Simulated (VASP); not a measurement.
# SrTiO3 in VASP: work function with PBE+D3(BJ)

Aim: the work function of SrTiO3 with PBE+D3(BJ).

Program: VASP 6.6.1. These are calculated values, not measurements. Logs are shortened: lines on timing, memory, paths and dates and some standing lists are left out, and cuts for length are marked.

**1. The slab as given**

The cell holds a slab with vacuum, 15 atoms: a = 3.913 Å, b = 3.913 Å, c = 23.782 Å, α = 90.00°, β = 90.00°, γ = 90.00°.

The cell was built by a generator and needn't be a form met in nature.

**2. Work function, PBE+D3(BJ)**

File INCAR:

```
  PREC = Accurate
  ENCUT = 520
  EDIFF = 1E-6
  ISMEAR = 0
  SIGMA = 0.03
  LREAL = F
  LASPH = T
  NELM = 60
  ALGO = Normal
  ISIF = 2
  LWAVE = F
  LCHARG = T
  LDIPOL = T
  IDIPOL = 3
  DIPOL = 0.5 0.5 0.508
  GGA = PE
  IVDW = 12
  LVHAR = T
  LVACPOTAV = T
  KPAR = 4
```

File KPOINTS:

```
Automatic mesh
0
Gamma
  7 7 1
```

File POSCAR:

```
SrTiO3                                  
1.0
    3.9129900000      0.0000000000      0.0000000000
    0.0000000000      3.9129900000      0.0000000000
    0.0000000000      0.0000000000     23.7824750000
  Sr              O               Ti            
     3     9     3
Direct
     0.0000000000000000    0.0000000000000000    0.3017235288383338
     0.0000000000000000    0.0000000000000000    0.4616775023514289
     0.0000000000000000    0.0000000000000000    0.6293925656699272
     0.5000000000000000    0.5000000000000000    0.2923042395187262
     0.0000000000000000    0.5000000000000000    0.3752109079022192
     0.5000000000000000    0.0000000000000000    0.3752109079022192
     0.5000000000000000    0.5000000000000000    0.4583530218266313
     0.0000000000000000    0.5000000000000000    0.5405744398105079
     0.5000000000000000    0.0000000000000000    0.5405744398105079
     0.5000000000000000    0.5000000000000000    0.6236619571663091
     0.0000000000000000    0.5000000000000000    0.7054312011766122
     0.5000000000000000    0.0000000000000000    0.7054312011766122
     0.5000000000000000    0.5000000000000000    0.3730696721694415
     0.5000000000000000    0.5000000000000000    0.5393924014023983
     0.5000000000000000    0.5000000000000000    0.7013913832781190
```

Potentials or basis: VASP PAW PBE potentials, release 64 (Sr_sv, O, Ti_sv).

Launch:

```bash
$ cat potpaw_PBE.64/Sr_sv/POTCAR potpaw_PBE.64/O/POTCAR potpaw_PBE.64/Ti_sv/POTCAR > POTCAR
$ mpirun -np 4 vasp_std > vasp.out
```

OUTCAR:

```text
PREC = Accurate
   ENCUT = 520
   EDIFF = 1E-6
   ISMEAR = 0
   LREAL = F
   LASPH = T
   NELM = 60
   ISIF = 2
   GGA = PE
   IVDW = 12
 IVDW          = 12

 ion  position               nearest neighbor table
   1  0.000  0.000  0.302-   5 2.62   6 2.62   5 2.62   6 2.62   4 2.78   4 2.78   4 2.78   4 2.78
                            13 3.25  13 3.25  13 3.25  13 3.25   2 3.80
   2  0.000  0.000  0.462-   8 2.71   9 2.71   8 2.71   9 2.71   7 2.77   7 2.77   7 2.77   7 2.77
                             6 2.84   5 2.84   6 2.84   5 2.84  14 3.33  14 3.33  14 3.33  14 3.33
   3  0.000  0.000  0.629-  11 2.66  12 2.66  11 2.66  12 2.66  10 2.77  10 2.77  10 2.77  10 2.77
                             9 2.88   8 2.88   9 2.88   8 2.88  15 3.25  15 3.25  15 3.25  15 3.25
   4  0.500  0.500  0.292-  13 1.92   1 2.78   1 2.78   1 2.78   1 2.78
   5  0.000  0.500  0.375-  13 1.96  13 1.96   1 2.62   1 2.62   2 2.84   2 2.84
   6  0.500  0.000  0.375-  13 1.96  13 1.96   1 2.62   1 2.62   2 2.84   2 2.84
   7  0.500  0.500  0.458-  14 1.93  13 2.03   2 2.77   2 2.77   2 2.77   2 2.77
   8  0.000  0.500  0.541-  14 1.96  14 1.96   2 2.71   2 2.71   3 2.88   3 2.88
   9  0.500  0.000  0.541-  14 1.96  14 1.96   2 2.71   2 2.71   3 2.88   3 2.88
  10  0.500  0.500  0.624-  15 1.85  14 2.00   3 2.77   3 2.77   3 2.77   3 2.77
  11  0.000  0.500  0.705-  15 1.96  15 1.96   3 2.66   3 2.66
  12  0.500  0.000  0.705-  15 1.96  15 1.96   3 2.66   3 2.66
  13  0.500  0.500  0.373-   4 1.92   5 1.96   6 1.96   6 1.96   5 1.96   7 2.03   1 3.25   1 3.25
                             1 3.25   1 3.25   2 3.48   2 3.48   2 3.48   2 3.48
  14  0.500  0.500  0.539-   7 1.93   8 1.96   9 1.96   9 1.96   8 1.96  10 2.00   2 3.33   2 3.33
                             2 3.33   2 3.33   3 3.50   3 3.50   3 3.50   3 3.50
  15  0.500  0.500  0.701-  10 1.85  11 1.96  12 1.96  12 1.96  11 1.96   3 3.25   3 3.25   3 3.25
                             3 3.25

  LATTYP: Found a simple tetragonal cell.
 ALAT       =     3.9129900000
 C/A-ratio  =     6.0778266747

  Lattice vectors:

 A1 = (   3.9129900000,   0.0000000000,   0.0000000000)
 A2 = (   0.0000000000,   3.9129900000,   0.0000000000)
 A3 = (   0.0000000000,   0.0000000000,  23.7824750000)

Analysis of symmetry for initial positions (statically):
=====================================================================
 Subroutine PRICEL returns:
 Original cell was already a primitive cell.

 Routine SETGRP: Setting up the symmetry group for a
 simple tetragonal supercell.

 Subroutine GETGRP returns: Found  8 space group operations
 (whereof  8 operations were pure point group operations)
 out of a pool of 16 trial point group operations.

The static configuration has the point symmetry C_4v.

Analysis of symmetry for dynamics (positions and initial velocities):
=====================================================================
 Subroutine PRICEL returns:
 Original cell was already a primitive cell.

 Routine SETGRP: Setting up the symmetry group for a
[... 149 lines left out ...]
 Gauss-broadening in eV      SIGMA  =   0.03
  energy-cutoff  :      520.00
  volume of cell :      364.15
 maximum number of plane-waves:      9819
 NGX is ok and might be reduce to    30
   NGX = 15   NGY = 15   NGZ = 89

 dipolmoment           0.000000      0.000000     -0.029892 electrons x Angstroem

 number of electron     120.0000005 magnetization

 dipolmoment           0.000000      0.000000      0.230677 electrons x Angstroem

 Free energy of the ion-electron system (eV)
  ---------------------------------------------------
  ext. energy  EPLUGINS =         0.00000000
  ---------------------------------------------------
  free energy    TOTEN  =      -118.40405905 eV

  energy without entropy =     -118.40405905  energy(sigma->0) =     -118.40405905

 E-fermi :   0.5356     XC(G=0):  -6.1350

 val. band max:        0.3900468553   @ k =   0.4286   0.4286   0.0000
 cond. band min:       1.1182038103   @ k =   0.0000   0.0000   0.0000
 fundamental gap:      0.7281569550
 Fermi energy:         0.5355861430

 k-point     1 :       0.0000    0.0000    0.0000
  band No.  band energies     occupation
      1     -57.1341      2.00000
      2     -56.9932      2.00000
      3     -56.6117      2.00000
      4     -34.1985      2.00000
      5     -33.4398      2.00000
      6     -33.4164      2.00000
[... 739 lines left out ...]
     71       4.7837      0.00000
     72       5.2677      0.00000

------------------------ aborting loop because EDIFF is reached ----------------------------------------

 Edisp (eV)   -3.17597

 E8    (eV) :    -1.4198

  FORCE on cell =-STRESS in cart. coord.  units (eV):
  Direction    XX          YY          ZZ          XY          YZ          ZX
  --------------------------------------------------------------------------------------
  -------------------------------------------------------------------------------------
  Total      -3.19380    -3.19380    -0.34746     0.00000     0.00000     0.00000
  in kB     -14.05219   -14.05219    -1.52879     0.00000     0.00000     0.00000
  external pressure =       -9.88 kB  Pullay stress =        0.00 kB

 VOLUME and BASIS-vectors are now :
 -----------------------------------------------------------------------------
  energy-cutoff  :      520.00
  volume of cell :      364.15
      direct lattice vectors                 reciprocal lattice vectors
     3.912990000  0.000000000  0.000000000     0.255559048  0.000000000  0.000000000
     0.000000000  3.912990000  0.000000000     0.000000000  0.255559048  0.000000000
     0.000000000  0.000000000 23.782475000     0.000000000  0.000000000  0.042047768

 POSITION                                       TOTAL-FORCE (eV/Angst)
 -----------------------------------------------------------------------------------
      0.00000      0.00000      7.17573         0.000000     -0.000000      0.005065
      0.00000      0.00000     10.97983         0.000000     -0.000000     -0.001178
      0.00000      0.00000     14.96851         0.000000     -0.000000     -0.004742
      1.95650      1.95650      6.95172         0.000000     -0.000000      0.002156
      0.00000      1.95650      8.92344         0.000000      0.000000      0.003495
      1.95650      0.00000      8.92344         0.000000     -0.000000      0.003495
      1.95650      1.95650     10.90077         0.000000      0.000000     -0.005519
      0.00000      1.95650     12.85620         0.000000     -0.000000      0.002257
      1.95650      0.00000     12.85620         0.000000     -0.000000      0.002257
      1.95650      1.95650     14.83222         0.000000     -0.000000      0.001148
      0.00000      1.95650     16.77690         0.000000     -0.000000     -0.002960
      1.95650      0.00000     16.77690        -0.000000     -0.000000     -0.002960
      1.95650      1.95650      8.87252         0.000000     -0.000000      0.004794
      1.95650      1.95650     12.82809         0.000000     -0.000000     -0.004146
      1.95650      1.95650     16.68082        -0.000000     -0.000000     -0.003161
 -----------------------------------------------------------------------------------
    total drift:                                0.000000      0.000000      0.001984

  FREE ENERGIE OF THE ION-ELECTRON SYSTEM (eV)
  ---------------------------------------------------
  free  energy   TOTEN  =      -121.5800281960 eV

  energy  without entropy=     -121.5800281960  energy(sigma->0) =     -121.58002820

 vacuum level on the upper side and lower side of the slab         5.790         3.064
```

Wall time 3.3 min (4 MPI ranks of Intel Xeon Platinum 8488C (Sapphire Rapids), shared host); peak memory 0.55 GiB.

What came out:

```yaml
Free_energy: -121.5800 eV
Largest_force: 0.006 eV/Å
Band_gap_on_the_k_mesh: 0.73 eV, indirect (least direct gap 1.37 eV)
Dispersion_energy_per_atom: -0.212 eV
Ionisation_potential_of_the_upper_face: 5.40 eV
```

Forces in eV/Å, atoms in the order of the input:
```
Sr   0.000  0.000  0.005
Sr   0.000  0.000 -0.001
Sr   0.000  0.000 -0.005
O    0.000  0.000  0.002
O    0.000  0.000  0.003
O    0.000  0.000  0.003
O    0.000  0.000 -0.006
O    0.000  0.000  0.002
O    0.000  0.000  0.002
O    0.000  0.000  0.001
O    0.000  0.000 -0.003
O    0.000  0.000 -0.003
Ti   0.000  0.000  0.005
Ti   0.000  0.000 -0.004
Ti   0.000  0.000 -0.003
```

A hybrid or GW would open this gap; PBE tends to underestimate it.
